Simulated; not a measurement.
The elements of this relaxed trial crystal are hidden behind letters.

```
lattice vectors (Å)
   4.7780    0.0000    0.0000
   0.0000    4.7780    0.0000
   0.0000    0.0000    4.7780
fractional positions
X 0.0000 0.5000 0.5000
X 0.5000 0.0000 0.5000
X 0.5000 0.5000 0.0000
X 0.0000 0.0000 0.0000
Z 0.5000 0.0000 0.0000
Z 0.0000 0.5000 0.0000
Z 0.0000 0.0000 0.5000
```

Method: DFT PBE, scalar-relativistic, plane waves, PAW. Plane waves to 420 eV, a 6×6×6 mesh through Γ for the 7-atom cell and 0.10 eV Gaussian smearing; no spin polarisation.

- Space group: Pm-3m (No. 221)
- Conventional cell: a = 4.778 Å
- Volume per atom: 15.58 Å³
- Density: 7.58 g/cm³
- Energy over the elements: −0.71 eV/atom
- Gap on the 6×6×6 mesh of the 7-atom cell: 0 eV (the bands overlap slightly)

Energies are uncorrected and count from the elements' standard states at the same level.

Problem. X is a d-block element of period 5 and Z is a p-block element of period 2. Which elements are they?

Solution. X = Cd, Z = O, so the formula is Cd4O3. Density times volume gives a mean mass of 7.58 × 15.58/1.6605 = 71.1 u per atom, and this set has 71.1 u. Among the elements that the hints allow, noble gases aside, only these give it. Around Cd on a site of symmetry 4/mmm lie 4 O at 2.39 Å; Cd on a site of symmetry m-3m is surrounded by 6 O at 2.39 Å; O has 6 Cd at 2.39 Å.

The zero gap may come from the functional, which often closes small gaps, or the cell may be a true semimetal. Symmetry constrained the relaxation, so the result can be a saddle point. Another cell of the same search, in R-3m, lies 119 meV/atom lower, so this cell isn't the stable form at this level.

Wall time of the runs with 7 atoms in the input, where recorded: PBE single point (2 runs), 16 to 17 s each; PBE cell relaxation (3 runs), 9 s to 4 min each. They ran on one thread of Arm Neoverse V2. Launch command: `dft run input.yaml --threads 1 --pin off --max-ram 2560MiB --backend cpu --events-out ev --progress --plain --runs-dir out`. This isn't a like-for-like benchmark. The hosts were shared, and the program was a development build.
